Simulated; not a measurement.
# Structure optimisation: gallium, bcc

All numbers below come from DFT, PBE, plane waves (420 eV) with PAW, scalar-relativistic.

k-point mesh 13×13×13, Fermi-Dirac smearing 0.1 eV, no spin polarisation. Cell and atoms relax.

Starting structure:

```
Ga
1.0
    -1.69835    1.69835    1.69835
     1.69835   -1.69835    1.69835
     1.69835    1.69835   -1.69835
Ga
1
Direct
  0.00000 0.00000 0.00000
```

Task: The pressure at the start is -1.0 GPa. By how much does the volume change?

Result: From 19.59 to 19.18 Å³ per atom, -2.1 %. The final cell has a = 3.373 Å.

Task: How much energy does the relaxation gain?

Result: 1.3 meV per atom.

Path of the relaxation (the plane waves are chosen anew near the end, which can shift the energy a little):

```
step  E − E(final) (meV/atom)  V (Å³/atom)  P (GPa)  max force (eV/Å)
   0                     1.27       19.595    -0.97             0.000
   1                    -0.11       19.218    -0.08             0.000
   2                    -0.12       19.184     0.00             0.000
   3                     0.00       19.184     0.01             0.000
```

Time and hardware: the PBE relaxation behind this needed 9.3 s of wall time on one thread (processor not recorded). The program was a development build.
